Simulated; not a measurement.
Method: DFT PBE, scalar-relativistic, plane waves, PAW. Cutoff 420 eV, Γ-centred meshes of about 0.25 Å⁻¹ or finer for metals and 0.3 Å⁻¹ for insulators (2π included), Gaussian smearing. No spin polarisation.

Temperature and zero-point effects are left out.

Two relaxed structures of ZnBi₂O₂:

A.

```cif
data_structure
_symmetry_space_group_name_H-M 'I4_1/amd:1'
_symmetry_Int_Tables_number 141
_cell_length_a 7.6210
_cell_length_b 7.6210
_cell_length_c 8.3613
_cell_angle_alpha 90.000
_cell_angle_beta 90.000
_cell_angle_gamma 90.000
_cell_volume 485.63
loop_
_atom_site_label
_atom_site_type_symbol
_atom_site_symmetry_multiplicity
_atom_site_Wyckoff_symbol
_atom_site_fract_x
_atom_site_fract_y
_atom_site_fract_z
_atom_site_occupancy
Zn1 Zn 4 a 0.00000 0.50000 0.25000 1
Bi1 Bi 8 d 0.50000 0.25000 0.12500 1
O1 O 8 e 0.00000 0.00000 0.21146 1
```

B.

```cif
data_structure
_symmetry_space_group_name_H-M 'Ibam'
_symmetry_Int_Tables_number 72
_cell_length_a 6.8609
_cell_length_b 12.0964
_cell_length_c 5.8732
_cell_angle_alpha 90.000
_cell_angle_beta 90.000
_cell_angle_gamma 90.000
_cell_volume 487.43
loop_
_atom_site_label
_atom_site_type_symbol
_atom_site_symmetry_multiplicity
_atom_site_Wyckoff_symbol
_atom_site_fract_x
_atom_site_fract_y
_atom_site_fract_z
_atom_site_occupancy
Zn1 Zn 4 a 0.00000 0.00000 0.75000 1
Bi1 Bi 8 j 0.88850 0.73608 0.00000 1
O1 O 8 j 0.87573 0.91247 0.00000 1
```

Question: Which form is favoured at zero pressure, and by what margin per atom?

Answer: B is lower, by 126 meV/atom. A has space group I4_1/amd (No. 141), 24.3 Å³/atom and no gap on its mesh; B has space group Ibam (No. 72), 24.4 Å³/atom and no gap. Counting O atoms around Bi and Zn (those within 1.25 times the shortest such distance or 1.15 times the sum of covalent radii, 1.27 where that leaves under three), A has Zn 2, Bi 2 and B has Zn 4, Bi 1. In A, around Zn lie 2 O at 1.77 Å; Bi is surrounded by 2 O at 2.35 Å; around O lie 1 Zn at 1.77 Å and 2 Bi at 2.35 Å. In B, Zn is surrounded by 4 O at 2.00 Å; around Bi lies 1 O at 2.14 Å; O is surrounded by 2 Zn at 2.00 Å and 1 Bi at 2.14 Å. Both come from trial cells of a structure search.

Spin–orbit coupling, which can matter for Bi, is left out. With atoms moved at random, B came back. A had no clear such test and can be a saddle point.

Run times: of two of the runs behind this (PBE cell relaxation; inputs of 10 atoms), the shorter took 3.8 min of wall time and the longer 17 min, on one thread of Arm Neoverse V2. Launch command: `dft run input.yaml --threads 1 --pin off --max-ram 2560MiB --backend cpu --events-out ev --progress --plain --runs-dir out`. The hosts were shared, and the program was a development build.
